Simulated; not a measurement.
## Charge transition levels of Fe started on a Zn site in chalcopyrite ZnSnP2

Supercell of 64 atoms (a = 11.244 Å, b = 11.244 Å, c = 11.281 Å, α = 90.00°, β = 90.00°, γ = 90.00°), the single k point (¼, ¼, ¼) without its symmetry partners, the program with PAW and plane waves, without spin–orbit coupling. Each charge state was relaxed with PBEsol; other functionals are single points on PBEsol atoms; where several starts ran, each row takes the lowest. The valence top and gap of the host come from its small cell on a dense mesh, with the band extrema sought between the mesh points, lined up by the mean potential. Energies hold the monopole and alignment terms (assumed dielectric constant 10) and put the Fermi level at the host's valence top.

PBEsol (host gap 0.80 eV):

| charge | energy less that of q = +1 (eV) | moment (μB) | nearest atoms to the placed atom or the middle of the vacant sites (Å) |
| --- | --- | --- | --- |
| +1 | 0.000 | 1.0 | P 2.15, P 2.16, P 2.17, P 2.18 |
| 0 | 0.054 | 0 (no spin) | P 2.13, P 2.13, P 2.13, P 2.17 |
| −1 | 0.526 | 3.0 | P 2.21, P 2.21, P 2.22, P 2.22 |

Question: Where do the PBEsol transition levels lie? A level (q/q′) is [E(q′) − E(q)]/(q − q′).

Answer: Among the charges computed, from the valence top: (+1/0) at 0.05 eV; (0/−1) at 0.47 eV.

r²SCAN (host gap 1.29 eV):

| charge | energy less that of q = +1 (eV) | moment (μB) | nearest atoms to the placed atom or the middle of the vacant sites (Å) |
| --- | --- | --- | --- |
| +1 | 0.000 | 1.0 | P 2.15, P 2.16, P 2.17, P 2.18 |
| 0 | -0.443 | 4.0 | P 2.26, P 2.26, P 2.27, P 2.27 |
| −1 | 0.321 | 3.0 | P 2.21, P 2.21, P 2.22, P 2.22 |

Question: Where do the r²SCAN transition levels lie? A level (q/q′) is [E(q′) − E(q)]/(q − q′).

Answer: Among the charges computed, from the valence top: (+1/0) at -0.44 eV, below the gap; (0/−1) at 0.76 eV.

A level within a few tenths of an eV of an edge may be shallow, or near the edge only because that functional's gap is too small. A cell of this size at one k point can't place a shallow carrier.

A level outside the gap means that one of its two charge states isn't stable for a Fermi level in the gap, in this cell.

Both functionals put the (0/−1) acceptor level of Fe near mid-gap, but they reach it from different neutral states. In r²SCAN the neutral moment of 4.0 μB fits high-spin Fe²⁺ (d⁶) replacing Zn²⁺, and 3.0 μB in the negative state fits d⁷ with the added electron pairing in the e shell. PBEsol instead prefers a neutral solution with zero moment imposed and shorter Fe–P contacts, as expected when fewer antibonding t₂ orbitals are filled. r²SCAN probably favours the high-spin state through its stronger exchange splitting, so the similar relative position of the acceptor level is partly fortuitous.

The positive state is the weak point. Its moment of 1.0 μB indicates low-spin d⁵, whereas Fe³⁺ in tetrahedral phosphide surroundings is normally high-spin; the search may have missed that solution. A lower-lying high-spin state would raise the (+1/0) level, so the r²SCAN result doesn't rule out a donor level in the gap.

Wall times, where recorded: PBEsol single point (5 runs), 1.5 to 8.3 s each on 2 to 8 threads, plus one NVIDIA GB300 GPU for 4 of the runs; PBEsol relaxation (3 runs, 64 atoms), 6.3 to 19 s each on one NVIDIA GB200 or GB300 GPU, with 8 threads; r2SCAN single point (8 runs), 1.6 to 17 s each on 2 to 8 threads, plus one NVIDIA GB200 or GB300 GPU for 7 of the runs. They ran on 2 to 8 threads of Arm Neoverse V2 (where recorded), plus one NVIDIA GB200 or GB300 GPU for 14 of the runs. Launch command of the longest: `dft run in.yaml --threads 8 --pin off --max-ram 118750MiB --runs-dir r --events-out ev --progress --plain --backend cuda --devices 0,`. Each time covers all that its run computed. Some machines were shared, so the times are rough. The program was a development build.
